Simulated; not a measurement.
# A defect in a wire: Al wire of staggered 3-rings, Pd in place of one Al, part 3 of 4

Wanted: the relaxed defect and the transmission past it, beside the channels of the perfect wire.

DFT PBE, plane waves, PAW; relaxation of a wire's period (the session's first sound run).

So far, conductance of the lead as this run defines it (G₀): step 3 (bands of the perfect wire) 6.00.

### Step 4. Relaxation of the scattering region

This step: DFT PBE, plane waves, PAW; relaxation of a junction in a wire, ends held.

System of this step: Al wire of staggered 3-rings, Pd in place of one Al. The cell holds 42 atoms: 41 Al and 1 Pd. Cell: a = 10.033 Å, b = 9.600 Å, c = 30.080 Å, α = 90.0°, β = 90.0°, γ = 90.0°. Regions: held atoms, 24 atoms (24 Al); free atoms, 18 atoms (17 Al and 1 Pd). Vacuum lies along a and b. The structure's axis is c.

18 atoms at the defect are free to relax, while 24 stay where the perfect wire has them, so that the ends still repeat as a lead. The cutoff is set under the files' recommended one to save time.

File input.yaml:

```yaml
crystal:
  lattice:
    - [10.033, 0.0, 0.0]
    - [0.0, 9.6, 0.0]
    - [0.0, 0.0, 30.0803834585]
  atoms:
    - { symbol: Al, position: [0.418531576, 0.648345437, 0.0] }
    - { symbol: Al, position: [0.418531576, 0.351610519, 0.0] }
    - { symbol: Al, position: [0.663898635, 0.499977978, 0.0] }
    - { symbol: Al, position: [0.336068799, 0.499977978, 0.071428571] }
    - { symbol: Al, position: [0.581435858, 0.648345437, 0.071428571] }
    - { symbol: Al, position: [0.581435858, 0.351610519, 0.071428571] }
    - { symbol: Al, position: [0.418531576, 0.648345437, 0.142857143] }
    - { symbol: Al, position: [0.418531576, 0.351610519, 0.142857143] }
    - { symbol: Al, position: [0.663898635, 0.499977978, 0.142857143] }
    - { symbol: Al, position: [0.336068799, 0.499977978, 0.214285714] }
    - { symbol: Al, position: [0.581435858, 0.648345437, 0.214285714] }
    - { symbol: Al, position: [0.581435858, 0.351610519, 0.214285714] }
    - { symbol: Al, position: [0.418531576, 0.648345437, 0.285714286] }
    - { symbol: Al, position: [0.418531576, 0.351610519, 0.285714286] }
    - { symbol: Al, position: [0.663898635, 0.499977978, 0.285714286] }
    - { symbol: Al, position: [0.336068799, 0.499977978, 0.357142857] }
    - { symbol: Al, position: [0.581435858, 0.648345437, 0.357142857] }
    - { symbol: Al, position: [0.581435858, 0.351610519, 0.357142857] }
    - { symbol: Al, position: [0.418531576, 0.648345437, 0.428571429] }
    - { symbol: Al, position: [0.418531576, 0.351610519, 0.428571429] }
    - { symbol: Al, position: [0.663898635, 0.499977978, 0.428571429] }
    - { symbol: Al, position: [0.336068799, 0.499977978, 0.5] }
    - { symbol: Pd, position: [0.581435858, 0.648345437, 0.5], spin: 0.6 }
    - { symbol: Al, position: [0.581435858, 0.351610519, 0.5] }
    - { symbol: Al, position: [0.418531576, 0.648345437, 0.571428571] }
    - { symbol: Al, position: [0.418531576, 0.351610519, 0.571428571] }
    - { symbol: Al, position: [0.663898635, 0.499977978, 0.571428571] }
    - { symbol: Al, position: [0.336068799, 0.499977978, 0.642857143] }
    - { symbol: Al, position: [0.581435858, 0.648345437, 0.642857143] }
    - { symbol: Al, position: [0.581435858, 0.351610519, 0.642857143] }
    - { symbol: Al, position: [0.418531576, 0.648345437, 0.714285714] }
    - { symbol: Al, position: [0.418531576, 0.351610519, 0.714285714] }
    - { symbol: Al, position: [0.663898635, 0.499977978, 0.714285714] }
    - { symbol: Al, position: [0.336068799, 0.499977978, 0.785714286] }
    - { symbol: Al, position: [0.581435858, 0.648345437, 0.785714286] }
    - { symbol: Al, position: [0.581435858, 0.351610519, 0.785714286] }
    - { symbol: Al, position: [0.418531576, 0.648345437, 0.857142857] }
    - { symbol: Al, position: [0.418531576, 0.351610519, 0.857142857] }
    - { symbol: Al, position: [0.663898635, 0.499977978, 0.857142857] }
    - { symbol: Al, position: [0.336068799, 0.499977978, 0.928571429] }
    - { symbol: Al, position: [0.581435858, 0.648345437, 0.928571429] }
    - { symbol: Al, position: [0.581435858, 0.351610519, 0.928571429] }
magnetization:
  spin_polarized: true
kpoints:
  mp_grid: { grid: [1, 1, 1] }
scf:
  occupations: { method: fermi_dirac, width: 0.1 }
hamiltonian:
  xc: pbe
relax:
  constraints:
    - { sites: [0, 1, 2, 3, 4, 5, 6, 7, 8, 9, 10, 11, 30, 31, 32, 33, 34, 35, 36, 37, 38, 39, 40, 41] }
  f_tol: 0.06
  max_steps: 35
basis:
  ecutwfc: "350 eV"
```

Launch:

```sh
dft run input.yaml --threads 4 --pin off --max-ram 16384MiB --backend cpu --events-out ev --progress --plain --runs-dir out
```

Numbers of over 12 decimals in the logs are rounded to 6 here.

Output:

```text
[...]
Warning: crystal.symmetry: narrowed to the stabiliser of the relax constraints — unitary ops 2 → 1; lowered at sites 12, 13, 14, 30, 31, 32 (the operations that carried what is held of a site onto what its image site leaves free; the constrained walk keeps no symmetry that its constraints do not admit)
[...]
Crystal: 42 atoms, lattice volume = 2897.246 Å³
Basis set: ecut = 350 eV, 43117 PW (Γ), exchange–correlation on 128×120×384 points (8 copies of the dense FFT grid, shifted against one another)
Bands: 113, of which v1, the nominal top of the filled ones, is band 71 counted from 1 (70 counted from 0)
Symmetry: 1 space group operations
k-points: 1
[...]
Starting moments: Σ|m| = 0.6 μB on 1 of 42 sites
[...]
SCF iter   1: F=—  HF=-28996.870493 eV  |F-HF|=—  |Δ(HF+E_count)|=         —  Δρ=2.58e-2 (↑2.58e-2 ↓2.52e-2)  dr2=2.71e2  dr2_m=1.78e-2  M=0.522 μB ∫|m|=0.906 μB  β_m=1.00  ethr=3.10e-3  ⟨swp⟩=8.5  Hψ=1266  notcnv=0
[...]
spin=Collinear: LDOS preconditioning applied to the charge; magnetization (m = ρ↑ − ρ↓) channel mixes plain (no charge-response kernel on spin).
SCF iter   2: F=—  HF=-28984.008263 eV  |F-HF|=—  |Δ(HF+E_count)|=    1.29e1  Δρ=1.39e-2 (↑1.32e-2 ↓1.39e-2)  dr2=7.50e1  dr2_m=1.48e-2  M=0.639 μB ∫|m|=0.989 μB  β_m=1.00  ethr=3.10e-3  ⟨swp⟩=5.0  Hψ=558  notcnv=0  defer=4
[...]
SCF iter   9: F=—  HF=-28979.065208 eV  |F-HF|=—  |Δ(HF+E_count)|=   7.11e-3  Δρ=6.27e-4 (↑6.27e-4 ↓5.77e-4)  dr2=8.66e-4  dr2_m=9.56e-3  M=0.037 μB ∫|m|=0.130 μB  β_m=0.30  ethr=1.56e-6  ⟨swp⟩=2.0  Hψ=393  notcnv=0  defer=4
[...]
spin-set hold released at iteration 9 (site moments contracting): the magnetisation degrees of freedom join the quasi-Newton model from the next iteration; the mixer history was flushed
SCF iter  10: F=—  HF=-28979.067060 eV  |F-HF|=—  |Δ(HF+E_count)|=   1.85e-3  Δρ=4.72e-4 (↑4.72e-4 ↓4.39e-4)  dr2=4.11e-4  dr2_m=5.48e-3  M=0.029 μB ∫|m|=0.110 μB  β_m=0.65  ethr=6.14e-7  ⟨swp⟩=2.0  Hψ=258  notcnv=0  defer=4
[...]
SCF iter  12: F=-28979.069767 eV  HF=-28979.069762 eV  |F-HF|=5.62e-6  |Δ(HF+E_count)|=   3.45e-5  Δρ=1.16e-5 (↑9.80e-6 ↓1.16e-5)  dr2=1.85e-6  dr2_m=2.73e-6  M=0.004 μB ∫|m|=0.023 μB  ethr=5.29e-9  ⟨swp⟩=4.0  Hψ=582  notcnv=0
WARN: the starting moments were not kept: the SCF closed with an absolute magnetisation of 2.2e-2 μB, where they sum to 0.6 μB in size (1 site). That is at most 0.1 of that sum. Measured as dr2_m measures the in/out step, that magnetisation stands 2.9e-6 eV from none, at or under the dr2_threshold of 9.0e-5 eV: it is no larger than a step whose dr2_m would equal this threshold. The system may hold no moment; this SCF [...]
SCF 1 converged in 12 iterations: F = -28979.069767 eV  dr2 = 1.85e-6
[...]
relax step   1: F+E_penalty+E_count = -28979.06976713 eV  Δ(F+E_penalty+E_count) = +0.000e0 eV  max|allowed force component| = 1.196e0 eV/Å  Δτ_max = 0.0000 Å  (12 SCF iters, dr2 threshold 9.00e-5 eV, accepted)
[...]
Starting moments: Σ|m| = 0.6 μB on 1 of 42 sites; this step starts from the density that it was given
[...]
SCF iter   1: F=—  HF=-28979.416672 eV  |F-HF|=—  |Δ(HF+E_count)|=         —  Δρ=2.25e-3 (↑2.25e-3 ↓1.52e-3)  dr2=3.75e-1  dr2_m=2.59e-2  M=-0.008 μB ∫|m|=0.054 μB  β_m=0.30  ethr=2.79e-4  ⟨swp⟩=2.0  Hψ=787  notcnv=0  defer=4
[...]
spin=Collinear: Resta preconditioning applied to the charge; magnetization (m = ρ↑ − ρ↓) channel mixes plain (no charge-response kernel on spin).
SCF iter   2: F=—  HF=-28979.369125 eV  |F-HF|=—  |Δ(HF+E_count)|=   4.75e-2  Δρ=1.24e-3 (↑1.24e-3 ↓1.08e-3)  dr2=1.41e-1  dr2_m=1.36e-2  M=-0.006 μB ∫|m|=0.044 μB  β_m=0.30  ethr=2.66e-4  ⟨swp⟩=2.0  Hψ=330  notcnv=0  defer=4
[...]
SCF iter  12: F=-28979.358576 eV  HF=-28979.358576 eV  |F-HF|=8.64e-7  |Δ(HF+E_count)|=   3.29e-8  Δρ=2.71e-6 (↑2.71e-6 ↓2.39e-6)  dr2=1.60e-6  dr2_m=1.19e-7  M=-0.000 μB ∫|m|=0.002 μB  ethr=7.16e-9  ⟨swp⟩=1.0  Hψ=465  notcnv=0
the starting moments were not kept: the SCF closed with an absolute magnetisation of 2.4e-3 μB, where they sum to 0.6 μB in size (1 site). That is at most 0.1 of that sum. Measured as dr2_m measures the in/out step, that magnetisation stands 4.0e-8 eV from none, at or under the dr2_threshold of 8.9e-5 eV: it is no larger than a step whose dr2_m would equal this threshold.
SCF 2 converged in 12 iterations: F = -28979.358576 eV  dr2 = 1.60e-6
relax step   2: F+E_penalty+E_count = -28979.35857563 eV  Δ(F+E_penalty+E_count) = -2.888e-1 eV  max|allowed force component| = 3.973e-1 eV/Å  Δτ_max = 0.1958 Å  (12 SCF iters, dr2 threshold 8.94e-5 eV, accepted)
[...]
SCF iter  15: F=-28979.441675 eV  HF=-28979.441675 eV  |F-HF|=6.27e-8  |Δ(HF+E_count)|=   2.46e-9  Δρ=7.13e-7 (↑7.13e-7 ↓4.91e-7)  dr2=1.20e-7  dr2_m=5.83e-9  M=-0.000 μB ∫|m|=0.001 μB  ethr=1.19e-9  ⟨swp⟩=1.0  Hψ=456  notcnv=0
[...]
SCF 3 converged in 15 iterations: F = -28979.441675 eV  dr2 = 1.20e-7
relax step   3: F+E_penalty+E_count = -28979.44167516 eV  Δ(F+E_penalty+E_count) = -8.310e-2 eV  max|allowed force component| = 1.436e-1 eV/Å  Δτ_max = 0.1832 Å  (15 SCF iters, dr2 threshold 9.86e-6 eV, accepted)
[...]
relax step   4: F+E_penalty+E_count = -28979.48716262 eV  Δ(F+E_penalty+E_count) = -4.549e-2 eV  max|allowed force component| = 9.221e-2 eV/Å  Δτ_max = 0.1946 Å  (21 SCF iters, accepted)
[...]
relax step   5: F+E_penalty+E_count = -28979.51360963 eV  Δ(F+E_penalty+E_count) = -2.645e-2 eV  max|allowed force component| = 3.468e-2 eV/Å  Δτ_max = 0.1949 Å  (18 SCF iters, accepted)
[...]
relax step   6: F+E_penalty+E_count = -28979.52744199 eV  Δ(F+E_penalty+E_count) = -1.383e-2 eV  max|allowed force component| = 5.140e-2 eV/Å  Δτ_max = 0.1951 Å  (20 SCF iters, accepted)
[...]
SCF iter  21: F=-28979.532024 eV  HF=-28979.532024 eV  |F-HF|=2.75e-9  |Δ(HF+E_count)|=   1.13e-9  Δρ=4.95e-8 (↑4.95e-8 ↓4.90e-8)  dr2=2.97e-9  dr2_m=4.70e-11  M=-0.000 μB ∫|m|=0.000 μB  ethr=1.00e-12  ⟨swp⟩=1.0  Hψ=568  notcnv=0
[...]
SCF 7 converged in 21 iterations: F = -28979.532024 eV  dr2 = 2.97e-9
relax step   7: F+E_penalty+E_count = -28979.53202364 eV  Δ(F+E_penalty+E_count) = -4.582e-3 eV  max|allowed force component| = 3.930e-2 eV/Å  Δτ_max = 0.1841 Å  (21 SCF iters, accepted)
SCF converged after 21 iterations
Magnetization: -0.0000 μB (70.5000 up, 70.5000 down)
Absolute magnetization: 0.0002 μB (∫|ρ↑−ρ↓|, with the PAW one-centre terms)
[...]
Per-site moments (μB) at R_I (Å): [(-8.972245109043264e-7, 1.113582), (-1.9373904605643586e-6, 1.113582), (-9.881970723689045e-7, 1.116778), (9.50074462029267e-7, 1.116778), (1.3032673845168247e-6, 1.113582), (8.489854886663863e-7, 1.113582), (-1.3875784722243685e-6, 1.113582), (-1.3840113594638736e-6, 1.113582), (-1.5172718646833852e-6, 1.116778), (1.1402250950985753e-6, 1.116778), (9.786018369235687e-7, 1.113582),  [...]
Free energy (F): -28979.532024 eV
[...]
Internal energy: -28978.956818 eV  (E = F + TS)
E sigma→0 (E₀):  -28979.244421 eV
Entropy (-TS):   -0.575206 eV (-13.695 meV/atom)
Fermi energy:    -1.193637 eV
[...]
--- Forces (eV/Å), atoms counted from 1 ---
  atom   1  Al    -0.00320101    -0.19341159     0.00633876
  atom   2  Al     0.03786972     0.06545860     0.00370981
  atom   3  Al    -0.17444949    -0.09012122     0.00598691
  atom   4  Al     0.07894130    -0.09302448    -0.03322113
  atom   5  Al     0.01237981    -0.00215530     0.09748997
  atom   6  Al    -0.11169538     0.01761540    -0.04061171
  atom   7  Al     0.01602765     0.00660446     0.04478441
  atom   8  Al    -0.00887137     0.01046226    -0.06419312
  atom   9  Al    -0.00659370     0.03019007     0.04069400
  atom  10  Al     0.13200524     0.09027344     0.10766429
  atom  11  Al    -0.05043939    -0.09490462     0.16448995
  atom  12  Al     0.01941080     0.16154500     0.11700228
  atom  13  Al     0.01033953    -0.01062174     0.00951182
  atom  14  Al    -0.00132455    -0.00667118     0.00048261
  atom  15  Al    -0.01752024     0.00322541     0.00874550
  atom  16  Al     0.01362483    -0.02525443    -0.00737092
  atom  17  Al     0.01730829     0.03160075     0.00039683
  atom  18  Al    -0.03039937    -0.00438631    -0.00579362
  atom  19  Al     0.00123328    -0.00051347    -0.00634470
  atom  20  Al    -0.00725162    -0.01388862    -0.00053719
  atom  21  Al    -0.00177454     0.00001447    -0.00691803
  atom  22  Al     0.03500849    -0.00368884     0.00427386
  atom  23  Pd     0.00198636     0.00365304     0.01720250
  atom  24  Al    -0.02214336     0.02779767     0.00466680
  atom  25  Al     0.01426241     0.01236786    -0.00336665
  atom  26  Al    -0.00990974    -0.01667904    -0.00817197
  atom  27  Al     0.00306367     0.01654448    -0.00258356
  atom  28  Al    -0.00375534    -0.01960569     0.00567193
  atom  29  Al     0.02095365     0.03930176    -0.01529948
  atom  30  Al    -0.01562900    -0.01406635     0.00389397
  atom  31  Al     0.10348205    -0.12099212    -0.13635550
  atom  32  Al    -0.01974505    -0.03027168    -0.00106842
  atom  33  Al    -0.16042454     0.02680656    -0.12299407
  atom  34  Al     0.13495854     0.10330011    -0.06042910
  atom  35  Al    -0.01691414    -0.04308730    -0.01480316
  atom  36  Al     0.03372906     0.17311231    -0.07087839
  atom  37  Al     0.02021984     0.00665259    -0.04120482
  atom  38  Al    -0.00951235     0.00971388     0.08744153
  atom  39  Al    -0.00888997     0.03333657    -0.03773696
  atom  40  Al     0.07538807    -0.10119951     0.02264932
  atom  41  Al     0.01583339     0.00451718    -0.10307866
  atom  42  Al    -0.11758560     0.01045892     0.02988000
  max |Σ_I F_I| component: 1.59e-5 eV/Å
--- Relaxed structure (7 steps of the walk, 7 accepted, 0 SCFs on fresh bases) ---
  F+E_penalty+E_count = -28979.53202364 eV   max|allowed force component| = 3.930e-2 eV/Å
  atoms:
    - { symbol: Al, position: [0.418531576, 0.648345437, 0.0] }
    - { symbol: Al, position: [0.418531576, 0.351610519, 0.0] }
    - { symbol: Al, position: [0.663898635, 0.499978, 0.0] }
    - { symbol: Al, position: [0.336068799, 0.499978, 0.071429] }
    - { symbol: Al, position: [0.581435858, 0.648345437, 0.071429] }
    - { symbol: Al, position: [0.581435858, 0.351610519, 0.071429] }
    - { symbol: Al, position: [0.418531576, 0.648345437, 0.142857143] }
    - { symbol: Al, position: [0.418531576, 0.351610519, 0.142857143] }
    - { symbol: Al, position: [0.663898635, 0.499978, 0.142857143] }
    - { symbol: Al, position: [0.336068799, 0.499978, 0.214285714] }
    - { symbol: Al, position: [0.581435858, 0.648345437, 0.214285714] }
    - { symbol: Al, position: [0.581435858, 0.351610519, 0.214285714] }
    - { symbol: Al, position: [0.418883, 0.640432, 0.287404] }
    - { symbol: Al, position: [0.414656, 0.345337, 0.285654] }
    - { symbol: Al, position: [0.657132, 0.495860, 0.287345] }
    - { symbol: Al, position: [0.322749, 0.476128, 0.358213] }
    - { symbol: Al, position: [0.566504, 0.620497, 0.362128] }
    - { symbol: Al, position: [0.569796, 0.327899, 0.358191] }
    - { symbol: Al, position: [0.391291, 0.600347, 0.432594] }
    - { symbol: Al, position: [0.391312, 0.300366, 0.426307] }
    - { symbol: Al, position: [0.638306, 0.452451, 0.432701] }
    - { symbol: Al, position: [0.294044, 0.423801, 0.500658] }
    - { symbol: Pd, position: [0.526011, 0.548535, 0.500283] }
    - { symbol: Al, position: [0.541527, 0.276236, 0.500636] }
    - { symbol: Al, position: [0.394272, 0.604315, 0.568294] }
    - { symbol: Al, position: [0.393543, 0.304109, 0.575245] }
    - { symbol: Al, position: [0.640110, 0.457335, 0.568177] }
    - { symbol: Al, position: [0.325552, 0.482333, 0.642564] }
    - { symbol: Al, position: [0.568671, 0.624914, 0.639778] }
    - { symbol: Al, position: [0.573918, 0.333721, 0.642561] }
    - { symbol: Al, position: [0.418531576, 0.648345437, 0.714285714] }
    - { symbol: Al, position: [0.418531576, 0.351610519, 0.714285714] }
    - { symbol: Al, position: [0.663898635, 0.499978, 0.714285714] }
    - { symbol: Al, position: [0.336068799, 0.499978, 0.785714286] }
    - { symbol: Al, position: [0.581435858, 0.648345437, 0.785714286] }
    - { symbol: Al, position: [0.581435858, 0.351610519, 0.785714286] }
    - { symbol: Al, position: [0.418531576, 0.648345437, 0.857142857] }
    - { symbol: Al, position: [0.418531576, 0.351610519, 0.857142857] }
    - { symbol: Al, position: [0.663898635, 0.499978, 0.857142857] }
    - { symbol: Al, position: [0.336068799, 0.499978, 0.928571429] }
    - { symbol: Al, position: [0.581435858, 0.648345437, 0.928571429] }
    - { symbol: Al, position: [0.581435858, 0.351610519, 0.928571429] }
```

Elapsed: 2.5 min, on 4 threads of Arm Neoverse V1, shared host; peak memory 2.1 GiB.

The steps of the relaxation:

```tsv
step	energy less that of the first step (eV)	largest force component (eV/Å)
1	0.0000	1.1958
2	-0.2888	0.3972
3	-0.3719	0.1436
4	-0.4174	0.0922
5	-0.4438	0.0347
6	-0.4577	0.0514
7	-0.4623	0.0393
```

The atoms that moved most (Å):

```tsv
atom	dx	dy	dz	length
Pd23	-0.556	-0.958	0.009	1.108
Al22	-0.422	-0.731	0.020	0.844
Al24	-0.400	-0.724	0.019	0.827
Al20	-0.273	-0.492	-0.068	0.567
Al19	-0.273	-0.461	0.121	0.549
Al21	-0.257	-0.456	0.124	0.538
Al26	-0.251	-0.456	0.115	0.533
Al25	-0.243	-0.423	-0.094	0.497
```

Numbers from this step:

- energy at zero smearing: -28979.2444 eV

The largest force component on a free atom ends at 0.039 eV/Å, under the limit of 0.06. Pd ends nearest to Al at 2.49 Å, Al at 2.49 Å, Al at 2.50 Å, Al at 2.50 Å, Al at 2.62 Å and Al at 2.62 Å. 8 atoms of the wire itself, hydrogen apart, moved by over 0.45 Å, up to 0.84 Å.

(Part 3 of 4 ends here.)

[Logs are printed without paths, hosts, clocks, repeated set-up lines and the standing remarks that a program may print on its own settings, such as how far it seeks lower states.]

[Hosts, paths, dates, database ids (printed as entryN), source tags and the programs' standing remarks are cut or masked in the printed files.]
